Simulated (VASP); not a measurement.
Input of a VASP 6.6.1 run:

Contents of POSCAR:

```
Zn2SnN2
1.0
    3.3784090000      0.0000000000      0.0000000000
   -1.6892050000      2.9257880000      0.0000000000
    0.0000000000      0.0000000000      8.3110000000
Zn Sn N
2 1 2
Direct
    0.6666670000      0.3333330000      0.2991900000
    0.6666670000      0.3333330000      0.7008100000
    0.3333330000      0.6666670000      0.0000000000
    0.3333330000      0.6666670000      0.2651870000
    0.3333330000      0.6666670000      0.7348130000
```

File INCAR.step1:

```
SYSTEM = Zn2SnN2
  PREC = Accurate
  ENCUT = 520
  EDIFF = 1E-8
  ISMEAR = 0
  SIGMA = 0.1
  LREAL = .False.
  LASPH = .True.
  NELM = 100
  ALGO = Normal
  ISIF = 3
  LWAVE = .False.
  LCHARG = .False.
  GGA = PE
  KPAR = 8
  IBRION = 2
  NSW = 40
  EDIFFG = -0.002
```

File INCAR.step2:

```
SYSTEM = Zn2SnN2
  PREC = Accurate
  ENCUT = 520
  EDIFF = 1E-8
  ISMEAR = 0
  SIGMA = 0.1
  LREAL = .False.
  LASPH = .True.
  NELM = 100
  ALGO = Normal
  ISIF = 3
  LWAVE = .False.
  LCHARG = .False.
  GGA = PE
  KPAR = 8
  IBRION = 6
  NFREE = 2
  POTIM = 0.015
  NSW = 1
```

Contents of KPOINTS:

```
Automatic mesh
0
Gamma
  10 10 4
  0 0 0
```

Potentials or basis: VASP PAW PBE potentials, release 64 (Zn, Sn_d, N).

Command:

```console
$ cat potpaw_PBE.64/Zn/POTCAR potpaw_PBE.64/Sn_d/POTCAR potpaw_PBE.64/N/POTCAR > POTCAR
$ cp INCAR.step1 INCAR
$ mpirun -np 8 vasp_std > vasp.out
$ cp CONTCAR POSCAR
$ cp INCAR.step2 INCAR
$ mpirun -np 8 vasp_std > vasp.out
```

Estimate the Voigt bulk modulus.

53 GPa.

Predict the highest phonon frequency at Γ, LO-TO splitting left out.

492 cm⁻¹.

Clamped-ion elastic tensor (GPa):
```
213  53  42   0   0   0
 53 213  42   0   0   0
 42  42 155   0   0   0
  0   0   0  32   0   0
  0   0   0   0  32   0
  0   0   0   0   0  80
```

Caveat: the elastic tensor has a negative eigenvalue, so either the cell is unstable as it stands or the mesh is too thin.

Cost: the PBE elastic-constant run behind this (5 atoms in its input) took 15 min on 8 MPI ranks of Intel Xeon Platinum 8488C (Sapphire Rapids). The host was shared with other jobs, which can slow a run.
